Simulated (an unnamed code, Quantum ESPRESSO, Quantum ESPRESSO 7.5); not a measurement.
# Charging H-BN-H chair, 1 layer

Wanted: the capacitance of H-BN-H chair, 1 layer by the effective screening medium.

Program: Quantum ESPRESSO 7.5. Level of theory: plane-wave DFT, PBE, GBRV ultrasoft pseudopotentials (geometry by the unnamed code with PAW datasets; geometry under PBE). Results are calculated unless marked as measured.

## Step 1: Set-up

The cell holds 4 atoms: 2 H, 1 N and 1 B. Cell: a = 2.557 Å, b = 2.557 Å, c = 18.687 Å, α = 90.0°, β = 90.0°, γ = 120.0°. Vacuum lies along c.

This sheet is a model structure: its symmetry is held, and its stability is not tested here.

## Step 2: Relaxation with the unnamed code

The geometry comes first, from a plane-wave PAW code, so that the later runs on this slab share one structure.

input.yaml reads:

```yaml
crystal:
  lattice:
    - [2.5575, 0.0, 0.0]
    - [-1.27875, 2.2148599702, 0.0]
    - [0.0, 0.0, 18.6866666667]
  atoms:
    - { symbol: H, position: [0.6666666667, 0.3333333333, 0.4281127364] }
    - { symbol: "N", position: [0.6666666667, 0.3333333333, 0.4826971102] }
    - { symbol: B, position: [0.3333333333, 0.6666666667, 0.5103460578] }
    - { symbol: H, position: [0.3333333333, 0.6666666667, 0.5718872636] }
kpoints:
  mp_grid: { grid: [12, 12, 1] }
hamiltonian:
  xc: pbe
scf:
  occupations: { method: fermi_dirac, width: 0.05 }
  convergence: { dr2_threshold: 1.0e-08 }
efield:
  axis: 3
  dipole_correction: true
  ramp_position: 0.97
  ramp_width: 0.04
relax:
  f_tol: 0.01
  cell: { fix: [c, alpha, beta] }
output:
  write_potential: true
  write_density: true
  volumetric_format: npy
```

The run is started by

```
$ dft run input.yaml --threads 2 --pin off --max-ram 4096MiB --backend cpu --events-out ev --progress --plain --runs-dir out
```

Numbers of over 12 decimals in the logs are rounded to 6 here.

The program printed:

```text
Warning: relax.cell: scf.convergence.dr2_threshold = 1e-8 eV is looser than the 4e-10 eV advised for a relaxation that steers and ends on the stress (1e-10 eV for each atom of the cell: 4). What an SCF threshold leaves in a stress goes as its square root, and in the free energy as the threshold itself, and one threshold admits the most on a small cell: [figures from the program's tests cut] Set scf.convergence.dr2_threshold to 4e-10 eV or tighter. The threshold is an SCF's pass mark: one that does not reach it within its budget of iterations ends unconverged, or closes short of it on a stop that the run arms, and scf.convergence.dr2_threshold's page says what that costs each kind of run
Engine: dft, x86_64-unknown-linux-gnu
Pseudopotentials: kind: paw
Pseudopotential: H, paw, valence charge 1, recommended cutoff 420 eV (normal), H.paw
Pseudopotential: N, paw, valence charge 5, recommended cutoff 420 eV (normal), N.paw
Pseudopotential: B, paw, valence charge 3, recommended cutoff 420 eV (normal), B.paw
Functional definition: PBE
  parameter kappa = 0.804
  parameter beta = 0.066725
  exchange = pbe_x(kappa = kappa, mu = beta*pi^2/3)
  correlation = pbe_c(beta = beta)
Crystal: 4 atoms, lattice volume = 105.851 Å³
Basis set: ecut = 420 eV, 2121 PW (Γ), exchange–correlation on 36×36×250 points (8 copies of the dense FFT grid, shifted against one another)
Bands: 9, of which v1, the nominal top of the filled ones, is band 5 counted from 1 (4 counted from 0)
Symmetry: 6 space group operations
Space group: P3m1 (ITA 156), of the structure as read, at distance tolerance 4.7e-5 Å
k-points: 19 of 144 (time reversal used)
Non-local potential: H, projectors of the file, l = 0: 2, l = 1: 1
Non-local potential: N, projectors of the file, l = 0: 2, l = 1: 2, l = 2: 1
Non-local potential: B, projectors of the file, l = 0: 2, l = 1: 2, l = 2: 1
PAW form: soft (Blöchl's): semilocal exchange-correlation on the pseudo side does not see the compensation charge
PAW one-centre angular grid: H, 110 points (default); XC on 64 Gauss nodes
PAW one-centre angular grid: N, 110 points (default); XC on 64 Gauss nodes
PAW one-centre angular grid: B, 110 points (default); XC on 64 Gauss nodes
Initial density: superposition of atomic densities (neutral atoms: chi_scale 0, normalization atom), corrected by the library's trained network
Initial wavefunctions: pseudopotential atomic-orbital guess
Functional: x = pbe(κ = 0.804, μ = 0.219515), c = pbe(β = 0.066725)
SCF iter   1: F=—  HF=-573.702575 eV  |F-HF|=—  |Δ(HF+E_count)|=         —  Δρ=6.00e-3  dr2=2.84e-2  ethr=1.77e-3  p=-0.116 e·Å  D=-1.99e-1 V/Å  ΔV_dip=3.71 eV  dr2_dipole=4.19e-5  V_vac-E_F(+/−)=6.47/2.76 eV  ⟨swp⟩=6.1  Hψ=1322  notcnv=0
efield: sawtooth ramp at fractional position 0.9700 (set: `efield.ramp_position`, or a place that a band, a saddle search or an elastic batch's reference lends), width 0.0400; the density the first Hamiltonian is built on has a dipole p = -0.116 e·Å; the dipole correction subtracts the counter field D = -1.99e-1 V/Å, which shifts the + side's vacuum level by +3.71 eV against the − side's; the planar-averaged density in the ramp window peaks in size at 9.8e-5 e/Å³
preconditioner: auto → none  [insulator: Δε(μ)=2.745 eV  Ē_g=14.617 eV  σ=0.050 eV  W_gap=1.00  n_scr=10 (ndim 8)  ℏωp=11.4 eV  f_vac=0.692  D(μ)=0.00/eV (n_scr^D=0)  ε∞_Penn≈1.6]
SCF iter   2: F=—  HF=-573.701481 eV  |F-HF|=—  |Δ(HF+E_count)|=   1.09e-3  Δρ=2.13e-3  dr2=5.88e-3  ethr=2.84e-4  p=-0.120 e·Å  D=-2.05e-1 V/Å  ΔV_dip=3.82 eV  dr2_dipole=1.32e-3  V_vac-E_F(+/−)=6.45/2.63 eV  ⟨swp⟩=2.7  Hψ=480  notcnv=0
SCF iter   3: F=—  HF=-573.701825 eV  |F-HF|=—  |Δ(HF+E_count)|=   3.44e-4  Δρ=1.65e-3  dr2=4.56e-3  ethr=5.88e-5  p=-0.140 e·Å  D=-2.40e-1 V/Å  ΔV_dip=4.48 eV  dr2_dipole=4.48e-4  V_vac-E_F(+/−)=6.76/2.28 eV  ⟨swp⟩=2.9  Hψ=352  notcnv=0
SCF iter   4: F=—  HF=-573.701005 eV  |F-HF|=—  |Δ(HF+E_count)|=   8.19e-4  Δρ=2.90e-4  dr2=1.94e-4  ethr=4.56e-5  p=-0.136 e·Å  D=-2.33e-1 V/Å  ΔV_dip=4.35 eV  dr2_dipole=4.49e-5  V_vac-E_F(+/−)=6.61/2.27 eV  ⟨swp⟩=2.1  Hψ=316  notcnv=0
SCF iter   5: F=—  HF=-573.700979 eV  |F-HF|=—  |Δ(HF+E_count)|=   2.60e-5  Δρ=1.17e-4  dr2=9.00e-6  ethr=1.94e-6  p=-0.139 e·Å  D=-2.37e-1 V/Å  ΔV_dip=4.43 eV  dr2_dipole=3.15e-8  V_vac-E_F(+/−)=6.67/2.24 eV  ⟨swp⟩=2.3  Hψ=309  notcnv=0
SCF iter   6: F=—  HF=-573.701011 eV  |F-HF|=—  |Δ(HF+E_count)|=   3.16e-5  Δρ=2.25e-5  dr2=2.85e-7  ethr=9.00e-8  p=-0.139 e·Å  D=-2.37e-1 V/Å  ΔV_dip=4.44 eV  dr2_dipole=1.20e-8  V_vac-E_F(+/−)=6.68/2.24 eV  ⟨swp⟩=2.4  Hψ=309  notcnv=0
SCF iter   7: F=—  HF=-573.701011 eV  |F-HF|=—  |Δ(HF+E_count)|=   4.16e-7  Δρ=7.25e-6  dr2=2.23e-8  ethr=2.85e-9  p=-0.139 e·Å  D=-2.37e-1 V/Å  ΔV_dip=4.44 eV  dr2_dipole=8.70e-14  V_vac-E_F(+/−)=6.68/2.24 eV  ⟨swp⟩=2.6  Hψ=257  notcnv=0
SCF iter   8: F=-573.701012 eV  HF=-573.701012 eV  |F-HF|=1.25e-9  |Δ(HF+E_count)|=   1.18e-7  Δρ=1.11e-6  dr2=1.78e-9  ethr=1.00e-10  p=-0.139 e·Å  D=-2.37e-1 V/Å  ΔV_dip=4.44 eV  dr2_dipole=8.03e-11  V_vac-E_F(+/−)=6.68/2.24 eV  ⟨swp⟩=9.4  Hψ=983  notcnv=0
SCF 1 converged in 8 iterations: F = -573.701012 eV  dr2 = 1.78e-9
  greatest PAW one-centre occupation: 0.795 electrons in one spin orbital (limit 2), on the N atom at site 1 (counted from 0), in its partial waves of l = 0
relax step   1: F+E_penalty+E_count = -573.70101159 eV  Δ(F+E_penalty+E_count) = +0.000e0 eV  max|allowed force component| = 1.250e0 eV/Å  Δτ_max = 0.0000 Å  P = +2.183 GPa  Ω = 105.851 Å³  fix = [c, alpha, beta]  reactions: c +3.241 GPa  (8 SCF iters, accepted)
Crystal: 4 atoms, lattice volume = 107.514 Å³
Basis set: ecut = 420 eV, 2181 PW (Γ), exchange–correlation on 36×36×250 points (8 copies of the dense FFT grid, shifted against one another)
Initial density: handed on by an earlier stage of this run
Initial wavefunctions: those handed on with the density
iter 1 solved again at ethr=1.56e-4 eV; its pass at ethr=3.10e-3 eV (dr2=1.56e-2 eV) is discarded
SCF iter   1: F=—  HF=-573.744559 eV  |F-HF|=—  |Δ(HF+E_count)|=         —  Δρ=3.68e-3  dr2=1.55e-2  ethr=1.56e-4  p=-0.141 e·Å  D=-2.37e-1 V/Å  ΔV_dip=4.44 eV  dr2_dipole=9.61e-5  V_vac-E_F(+/−)=6.61/2.18 eV  ⟨swp⟩=1.1  Hψ=1506  notcnv=0
[...]
SCF iter   6: F=—  HF=-573.745428 eV  |F-HF|=—  |Δ(HF+E_count)|=   1.69e-6  Δρ=1.48e-5  dr2=9.44e-8  ethr=2.03e-8  p=-0.142 e·Å  D=-2.37e-1 V/Å  ΔV_dip=4.43 eV  dr2_dipole=1.07e-9  V_vac-E_F(+/−)=6.76/2.33 eV  ⟨swp⟩=2.4  Hψ=263  notcnv=0
SCF iter   7: F=-573.745428 eV  HF=-573.745428 eV  |F-HF|=1.25e-10  |Δ(HF+E_count)|=   1.01e-7  Δρ=2.14e-6  dr2=2.73e-9  ethr=1.00e-10  p=-0.142 e·Å  D=-2.37e-1 V/Å  ΔV_dip=4.43 eV  dr2_dipole=5.29e-11  V_vac-E_F(+/−)=6.76/2.33 eV  ⟨swp⟩=7.1  Hψ=1053  notcnv=0
SCF 3 converged in 7 iterations: F = -573.745428 eV  dr2 = 2.73e-9
  greatest PAW one-centre occupation: 0.792 electrons in one spin orbital (limit 2), on the N atom at site 1 (counted from 0), in its partial waves of l = 0
relax step   3: F+E_penalty+E_count = -573.74542830 eV  Δ(F+E_penalty+E_count) = -5.337e-3 eV  max|allowed force component| = 3.258e-2 eV/Å  Δτ_max = 0.0143 Å  P = +0.063 GPa  Ω = 108.523 Å³  energy of the carried Pulay correction = -2.677e-3 eV  fix = [c, alpha, beta]  reactions: c +0.033 GPa  (7 SCF iters, accepted)
[...]
relax step   4: F+E_penalty+E_count = -573.74533507 eV  Δ(F+E_penalty+E_count) = +9.323e-5 eV  max|allowed force component| = 8.160e-3 eV/Å  Δτ_max = 0.0007 Å  P = -0.000 GPa  Ω = 108.677 Å³  energy of the carried Pulay correction = -2.829e-3 eV  fix = [c, alpha, beta]  reactions: c +0.005 GPa  (6 SCF iters, accepted)
[...]
relax step   5: F+E_penalty+E_count = -573.74867661 eV  Δ(F+E_penalty+E_count) = -3.342e-3 eV  max|allowed force component| = 9.899e-3 eV/Å  Δτ_max = 0.0000 Å  P = +0.040 GPa  Ω = 108.677 Å³  fix = [c, alpha, beta]  reactions: c +0.006 GPa  stress off target by 5.65e-2 GPa on what of the cell is left free  SCF on the basis re-selected at this cell (its energy is not comparable with the rows above)  (7 SCF iters)
[...]
relax step   6: F+E_penalty+E_count = -573.74859422 eV  Δ(F+E_penalty+E_count) = +8.239e-5 eV  max|allowed force component| = 2.180e-3 eV/Å  Δτ_max = 0.0002 Å  P = +0.000 GPa  Ω = 108.773 Å³  energy of the carried Pulay correction = -1.015e-4 eV  fix = [c, alpha, beta]  reactions: c -0.006 GPa  (5 SCF iters, accepted)
iter 1 solved again at ethr=3.27e-7 eV; its pass at ethr=3.10e-3 eV (dr2=3.27e-5 eV) is discarded
SCF iter   1: F=—  HF=-573.748702 eV  |F-HF|=—  |Δ(HF+E_count)|=         —  Δρ=5.84e-6  dr2=8.42e-9  ethr=3.27e-7  p=-0.142 e·Å  D=-2.37e-1 V/Å  ΔV_dip=4.43 eV  dr2_dipole=1.54e-11  V_vac-E_F(+/−)=6.76/2.34 eV  ⟨swp⟩=3.2  Hψ=1844  notcnv=0
efield: sawtooth ramp at fractional position 0.9700 (set: `efield.ramp_position`, or a place that a band, a saddle search or an elastic batch's reference lends), width 0.0400; the density the first Hamiltonian is built on has a dipole p = -0.142 e·Å; the dipole correction subtracts the counter field D = -2.37e-1 V/Å, which shifts the + side's vacuum level by +4.43 eV against the − side's; the planar-averaged density in the ramp window peaks in size at 3.9e-6 e/Å³
eigensolver tolerance schedule: the retry pair's looser diagonalisation over-reported the residual by 3882.76 of it (diagonalisation noise at 0.69 of the residual, at the tolerance the schedule requests for it); recorded, not acted on — ethr = c·dr2/N_el stays at c = 1.0e-1
preconditioner: auto → none  [insulator: Δε(μ)=2.882 eV  Ē_g=14.263 eV  σ=0.050 eV  W_gap=1.00  n_scr=10 (ndim 8)  ℏωp=11.3 eV  f_vac=0.715  D(μ)=0.00/eV (n_scr^D=0)  ε∞_Penn≈1.6]
SCF iter   2: F=—  HF=-573.748727 eV  |F-HF|=—  |Δ(HF+E_count)|=   2.52e-5  Δρ=2.79e-6  dr2=2.69e-9  ethr=8.42e-11  p=-0.142 e·Å  D=-2.37e-1 V/Å  ΔV_dip=4.43 eV  dr2_dipole=1.17e-11  V_vac-E_F(+/−)=6.76/2.33 eV  ⟨swp⟩=13.6  Hψ=1422  notcnv=0
SCF iter   3: F=-573.748727 eV  HF=-573.748727 eV  |F-HF|=5.46e-10  |Δ(HF+E_count)|=   2.47e-9  Δρ=1.35e-6  dr2=5.53e-10  ethr=2.69e-11  p=-0.142 e·Å  D=-2.37e-1 V/Å  ΔV_dip=4.43 eV  dr2_dipole=1.98e-11  V_vac-E_F(+/−)=6.76/2.34 eV  ⟨swp⟩=6.2  Hψ=947  notcnv=0
SCF 7 converged in 3 iterations: F = -573.748727 eV  dr2 = 5.53e-10
relax step   7: F+E_penalty+E_count = -573.74872732 eV  Δ(F+E_penalty+E_count) = -1.331e-4 eV  max|allowed force component| = 2.256e-3 eV/Å  Δτ_max = 0.0000 Å  P = +0.001 GPa  Ω = 108.773 Å³  fix = [c, alpha, beta]  reactions: c -0.007 GPa  stress off target by 4.79e-3 GPa on what of the cell is left free  SCF on the basis re-selected at this cell (its energy is not comparable with the rows above)  (3 SCF iters)
basis re-selected at this cell: Δ(F+E_penalty+E_count) = -1.331e-4 eV, ΔP = +0.001 GPa vs the last step (what re-selecting the basis moved, of the pressure what is left beyond the Pulay correction that the steps carried, after the strain that the cell walked since its last selection, with what the two solves' SCF thresholds leave and, on support functions, any second-order correction that the steps lacked; it is no m [...]
SCF converged after 3 iterations
Free energy (F): -573.748727 eV
Harris-Foulkes:  -573.748727 eV  (|F-HF|=5.46e-10)
Internal energy: -573.748727 eV  (E = F + TS)
E sigma→0 (E₀):  -573.748727 eV
Fermi energy:    -2.488285 eV
Dipole field:    D = -0.236851 V/Å  (p = -0.142376 e·Å, saw-weighted, corrected)
Work function:   Φ+ = 6.7606 eV   Φ− = 2.3350 eV
Levels:          The Fermi level and band energies are counted from a zero that moves with the ramp; work functions are not
--- Per-component energies (eV) ---
  E_band       = -100.547073
  E_kinetic    = 211.020519
  E_local      = -3841.178108  (includes V_loc(G=0)·N_el)
  E_nonlocal   = 60.269325
  E_hartree    = 1815.546084
  E_xc         = -110.616501
  E_vxc        = -138.226550  (∫ρ·V_xc dr)
  E_paw        = -207.486038  (= ΣΔE_a)
  E_vpaw       = -23.740446  (= ΣTr[D̂ρ^β])
  E_aug_tail   = -0.002592  (compensation charges beyond the density's cutoff)
  E_efield     = 0.016861  (sawtooth field / dipole correction)
  E_vefield    = 0.218975  (∫n·V_field dr)
  E_ewald      = 1498.681723
  E_smearing   = -0.000000  (= −TS)
  E_closure    = -0.000000  (closes the sum)
  Σ components = -573.748727   (vs F -573.748727, Δ=0.00e0)
--- Forces (eV/Å), atoms counted from 1 ---
  atom   1  H      0.00000000     0.00000000     0.00093718
  atom   2  N     -0.00000000     0.00000000    -0.00131317
  atom   3  B      0.00000000     0.00000000     0.00226025
  atom   4  H      0.00000000    -0.00000000    -0.00186818
  max |Σ_I F_I| component: 1.61e-5 eV/Å
--- Stress (GPa, compression-positive) ---
        0.004792       0.000000       0.000000
        0.000000       0.004792      -0.000000
        0.000000      -0.000000      -0.006502
  P = ⅓ Tr σ = 0.0010 GPa (0.010 kbar)
--- Band table (eV; the first three rows and the last of 19) ---
  k-point 0: bands = ["-21.4006", "-12.1272", "-5.5942", "-3.9431", "-3.9431", "-1.0613", "0.5138", "2.1919", "3.6027"]
  k-point 1: bands = ["-21.2743", "-12.0068", "-5.5097", "-4.5539", "-4.1495", "-0.8920", "0.7073", "2.3817", "3.7871"]
  k-point 2: bands = ["-20.9050", "-11.6623", "-6.0916", "-5.2074", "-4.6602", "-0.3943", "1.2865", "2.9461", "4.3088"]
  k-point 18: bands = ["-18.2331", "-10.4080", "-9.7842", "-8.9961", "-4.3699", "4.9332", "5.5373", "7.0108", "8.1808"]
--- Relaxed structure (5 steps of the walk, 5 accepted, 2 SCFs on fresh bases) ---
  F+E_penalty+E_count = -573.74872732 eV   max|allowed force component| = 2.256e-3 eV/Å   (the final SCF, on the basis selected at the relaxed cell)
  cell:  # Å, volume = 108.7735 Å³
    - [2.592569, 0, 0]
    - [-1.296284, 2.245230, 0]
    - [0, 0, 18.6866666667]
  atoms:
    - { symbol: H, position: [0.666667, 0.333333, 0.426903] }
    - { symbol: N, position: [0.666667, 0.333333, 0.482266] }
    - { symbol: B, position: [0.333333, 0.666667, 0.509875] }
    - { symbol: H, position: [0.333333, 0.666667, 0.573999] }
```

Run time: 3.1 s. Hardware: 2 threads of AMD EPYC 9R45, shared host; peak memory 0.39 GiB.

The steps of the relaxation:

| step | energy less that of the first step (eV) | largest force component (eV/Å) | pressure (GPa) | volume (Å³) |
| --- | --- | --- | --- | --- |
| 1 | 0.0000 | 1.2501 | 2.18 | 105.85 |
| 2 | -0.0391 | 0.3966 | 0.83 | 107.51 |
| 3 | -0.0444 | 0.0326 | 0.06 | 108.52 |
| 4 | -0.0443 | 0.0082 | 0.00 | 108.68 |
| 5* | -0.0477 | 0.0099 | 0.04 | 108.68 |
| 6 | -0.0476 | 0.0022 | 0.00 | 108.77 |
| 7* | -0.0477 | 0.0023 | 0.00 | 108.77 |

Relaxation steps marked * repeat the geometry before them on a plane-wave basis chosen anew for their cell, so energy and pressure can jump there.

Forces are held to the 6 operations that the run works with; a distortion that breaks them can't arise in this run.

| cell as run | before | after | change |
| --- | --- | --- | --- |
| a (Å) | 2.557 | 2.593 | +1.4 % |
| b (Å) | 2.557 | 2.593 | +1.4 % |

The atoms that moved most (Å, along periodic axes as changes of fractional coordinates times the final cell, across vacuum about the mean position):

| atom | dx | dy | dz | length |
| --- | --- | --- | --- | --- |
| H4 | 0.000 | 0.000 | 0.039 | 0.039 |
| H1 | 0.000 | 0.000 | -0.023 | 0.023 |
| B3 | 0.000 | 0.000 | -0.009 | 0.009 |
| N2 | 0.000 | 0.000 | -0.008 | 0.008 |

Final coordinates:

```xyz
4
Lattice="2.5926 0.0000 0.0000 -1.2963 2.2452 0.0000 0.0000 0.0000 18.6867" Properties=species:S:1:pos:R:3
H     1.2963    0.7484    7.9774
N     1.2963    0.7484    9.0119
B     0.0000    1.4968    9.5279
H     0.0000    1.4968   10.7261
```

This step gave:

```
free energy                                                      : -573.7487 eV
Fermi energy                                                     : -2.488 eV
gap by band count                                                : 2.882 eV
symmetry operations                                              : 6
dipole along the normal                                          : -0.1424 e·Å
vacuum level at the upper face over a Fermi level inside the gap : 6.761 eV
vacuum level at the lower face over a Fermi level inside the gap : 2.335 eV
```

(Continued in part 2 of 5.)

[Logs are printed without paths, hosts, clocks, repeated set-up lines and the standing remarks that a program may print on its own settings, such as how far it seeks lower states.]

[Hosts, paths, dates, database ids (printed as entryN), source tags and the programs' standing remarks are cut or masked in the printed files.]

[Maps of the electrostatic potential energy from the unnamed code leave out the sawtooth potential of an applied field or a dipole correction, so their vacuum need not be flat; planar profiles and work functions include it.]
